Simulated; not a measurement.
## Polymorphs of Ir₂Ru₃

Method: DFT PBE, scalar-relativistic, plane waves, PAW. Settings: cutoff 420 eV, Γ-centred meshes spaced at most about 0.3 Å⁻¹, and about 0.25 Å⁻¹ or finer for metals (2π included), Gaussian smearing. No spin polarisation.

Formation energies are uncorrected and refer to the elements' standard structures at the same level.

These are static total energies at zero pressure. Only the structures computed here compete, so a lower one can exist. The k mesh leaves some 4 meV/atom of noise in the energy of each metallic cell. Spin–orbit coupling, which can matter for Ir, is left out.

Invented guesses were relaxed alike, and ends that match in structure were merged. ΔE counts from the first row. Coordination counts all near atoms (those within 1.25 times the shortest distance at each site). The ends were matched against large subsets of the Crystallography Open Database and the Materials Project, so a missing match doesn't prove that a structure is unreported.

| # | reached from | type and space group | atoms | Å³/atom | coordination | ΔE (meV/atom) | gap on mesh (eV) | in databases | checks |
| --- | --- | --- | --- | --- | --- | --- | --- | --- | --- |
| 1 | Ru and Ir ordered on hcp sites | P6_3/mmc (No. 194) | 10 | 14.1 | Ru 12, Ir 12 | 0 | 0.00 | no match | no imaginary mode at Γ (other wave vectors untested) |
| 2 | Ru and Ir ordered on hcp sites | P-6m2 (No. 187) | 10 | 14.1 | Ru 12, Ir 12 | 24 | 0.00 | no match | - |
| 3 | Ru and Ir ordered on fcc sites | I4/mmm (No. 139) | 5 | 14.1 | Ru 12, Ir 12 | 28 | 0.00 | no match | - |
| 4 | Ru and Ir ordered on fcc sites | R-3m (No. 166) | 5 | 14.1 | Ru 12, Ir 12 | 45 | 0.00 | no match | - |
| 5 | Ru and Ir ordered on fcc sites | R-3m (No. 166) | 5 | 14.1 | Ru 12, Ir 12 | 70 | 0.00 | no match | - |

The lowest: Space group P6_3/mmc (No. 194), hexagonal, a = 2.736 Å, c = 21.692 Å. Ru on a site of symmetry 3m is surrounded by 9 Ru at 2.62–2.74 Å and 3 Ir at 2.71 Å; Ru on a site of symmetry -6m2 is surrounded by 6 Ir at 2.69 Å and 6 Ru at 2.74 Å; Ir has 6 Ru at 2.69–2.71 Å and 6 Ir at 2.74 Å. Its energy over the elements is −0.03 eV/atom. A negative formation energy is needed for stability but isn't enough: competing phases decide. An observed structure of this formula, if there is one, may be missing.

```xyz
10
Lattice="2.7356 0.0000 0.0000 -1.3678 2.3691 0.0000 0.0000 0.0000 21.6918" Properties=species:S:1:pos:R:3 pbc="T T T"
Ru    0.0000    1.5794    1.0475
Ru    0.0000    1.5794    5.4230
Ru    0.0000    1.5794    9.7984
Ru    1.3678    0.7897   11.8935
Ru    1.3678    0.7897   16.2689
Ru    1.3678    0.7897   20.6443
Ir    0.0000    1.5794   14.0904
Ir    0.0000    1.5794   18.4474
Ir    1.3678    0.7897    3.2445
Ir    1.3678    0.7897    7.6014
```

The second: Space group P-6m2 (No. 187), hexagonal, a = 2.734 Å, c = 21.743 Å. Around Ru on a site of symmetry 3m lie 12 Ru at 2.64–2.73 Å; Ru on a site of symmetry -6m2 is surrounded by 6 Ir at 2.68 Å and 6 Ru at 2.73 Å; around Ru on a second site of symmetry 3m lie 9 Ru at 2.64–2.73 Å and 3 Ir at 2.69 Å; Ir on its first site is surrounded by 3 Ru at 2.69 Å and 9 Ir at 2.73–2.76 Å; 2 more sites not described. Counting all near atoms, the first and the second both have Ru 12, Ir 12. Shaken at random and relaxed again, row 1 came back. Shaken at random and relaxed again, row 2 came back. Shaken at random and relaxed again, row 3 came back. Cells without such a test can be saddle points. Some structure types and database cells were kept out of the candidates from the start, so a known form may be missing.
